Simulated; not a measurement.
**YP (zincblende): gap against strain (uniaxial along [111], other directions held)**

YP built on the zincblende prototype, relaxed with r2SCAN, then strained (uniaxial along [111], other directions held; changes of length per length, axes as in the cell below) with the atoms relaxed again within the symmetry that is left. Space group F-43m (No. 216), cubic; conventional cell a = 6.290 Å, 31.10 Å³ an atom. Around Y lie 4 P at 2.72 Å; around P lie 4 Y at 2.72 Å. No spin polarisation and no zero-point or thermal motion; the cell was built from a prototype and may be hypothetical.

```xyz
2
Lattice="0.0000 3.1449 3.1449 3.1449 0.0000 3.1449 3.1449 3.1449 0.0000" Properties=species:S:1:pos:R:3 pbc="T T T"
Y     0.0000    0.0000    0.0000
P     1.5724    1.5724    1.5724
```

Gaps are the least over each mesh (PBE 8×8×8, r2SCAN 8×8×8, HSE06 6×6×6 when unstrained) and the special points, which keep their unstrained names; stress is the change from the unstrained cell, compression positive.

| strain (%) | gap, PBE (eV) | gap, r2SCAN (eV) | gap, HSE06 (eV) | edges, HSE06 | stress along the strain, r2SCAN (GPa) | energy rise, r2SCAN (meV/atom) |
| --- | --- | --- | --- | --- | --- | --- |
| -5.21 | 1.535 | 1.827 | 2.241 | X | +3.84 | 19.9 |
| -2.14 | 1.591 | 1.886 | 2.314 | X | +1.66 | 3.4 |
| 0.0 | 1.642 | 1.939 | 2.373 | X | 0.00 | 0.0 |
| +2.5 | 1.630 | 1.924 | 2.355 | X | -2.02 | 5.0 |
| +3.98 | 1.623 | 1.915 | 2.344 | X | -3.19 | 12.5 |

Task: Estimate the row for a strain of -4.81 %.

Result:

| strain (%) | gap, PBE (eV) | gap, r2SCAN (eV) | gap, HSE06 (eV) | edges, HSE06 | stress along the strain, r2SCAN (GPa) | energy rise, r2SCAN (meV/atom) |
| --- | --- | --- | --- | --- | --- | --- |
| -4.81 | 1.540 | 1.833 | 2.249 | X | +3.58 | 17.0 |

Between zero and the nearest strains the slope of the HSE06 gap against strain is +0.028 eV per percent for negative and -0.007 for positive strain; it falls either way, as happens when edge states split or other valleys take over.

The meshes of the hybrids are coarse, so their gaps aren't converged to the digits shown.

Wall time of the runs with 2 atoms in the input: PBE single point (6 runs), 0.96 to 3.7 s each; r2SCAN single point (6 runs), 1.9 to 8.3 s each; HSE06 single point (6 runs), 23 s to 1.8 min each. They ran on 4 threads of Arm Neoverse N1 or Intel Xeon at 2.5 GHz (Skylake/Cascade Lake), where recorded. Launch command of the longest: `dft run input.yaml --threads 4 --pin off --max-ram 4608MiB --backend cpu --events-out ev --progress --plain --runs-dir out`. The times give a sense of scale, and aren't a controlled comparison. Some hosts were shared, and the program was a development build.
